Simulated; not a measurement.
# GaN: a single-point run

The task is a single-point run on GaN. The structure is shown as the input types it. The cell is built on a prototype (rocksalt) and needn't be the phase found in nature.

Method: density functional or hybrid calculation with the settings of its input, plane waves.

2 further runs of the same task are left out: 2 that didn't finish.

### Step 1. The structure to begin with

The structure is cubic, space group Fm-3m (No. 225). Conventional cell: a = 4.217 Å, b = 4.217 Å, c = 4.217 Å, α = 90.00°, β = 90.00°, γ = 90.00°. Ga (site symmetry m-3m) is surrounded by 6 N at 2.11 Å. N (site symmetry m-3m) has 6 Ga at 2.11 Å as nearest neighbours.

Coordinates:

```cif
data_structure
_symmetry_space_group_name_H-M 'P 1'
_symmetry_Int_Tables_number 1
_cell_length_a 2.9819
_cell_length_b 2.9819
_cell_length_c 2.9819
_cell_angle_alpha 60.000
_cell_angle_beta 60.000
_cell_angle_gamma 60.000
_cell_volume 18.75
loop_
_atom_site_label
_atom_site_type_symbol
_atom_site_fract_x
_atom_site_fract_y
_atom_site_fract_z
_atom_site_occupancy
Ga1 Ga 0.00000 0.00000 0.00000 1
N1 N 0.50000 0.50000 0.50000 1
```

### Step 2. Input and run

The input, input.yaml:

```yaml
crystal:
  lattice:
    - [0.0, 2.108515235, 2.108515235]
    - [2.108515235, 0.0, 2.108515235]
    - [2.108515235, 2.108515235, 0.0]
  atoms:
    - { symbol: Ga, position: [0.0, 0.0, 0.0] }
    - { symbol: "N", position: [0.5, 0.5, 0.5] }
kpoints:
  mp_grid: { grid: [8, 8, 8] }
hamiltonian:
  xc: pbe
scf:
  occupations: { method: cold, width: 1.5 }
  n_extra_bands: 4
output:
  forces: true
  stress: true
  eigenvalues: true
```

Launch:

```
$ dft run input.yaml --threads 4 --pin off --max-ram 3686MiB --backend cpu --events-out ev --progress --plain --runs-dir out
```

Q: Will this input give a usable result? If not, why, and what should change?

This run ends as converged. That alone doesn't make the input a sound one.

Look at the input: scf.occupations.width is 1.5. A smearing this wide moves electrons out of filled levels into empty ones.

Run again and compare: set scf.occupations.width to 0.05.

Of two timed runs behind this (inputs of 2 atoms), the shorter took 0.62 s of wall time and the longer 0.63 s, on 4 threads of Arm Neoverse N1. The hosts were shared, so the times are rough. The program was a development build.
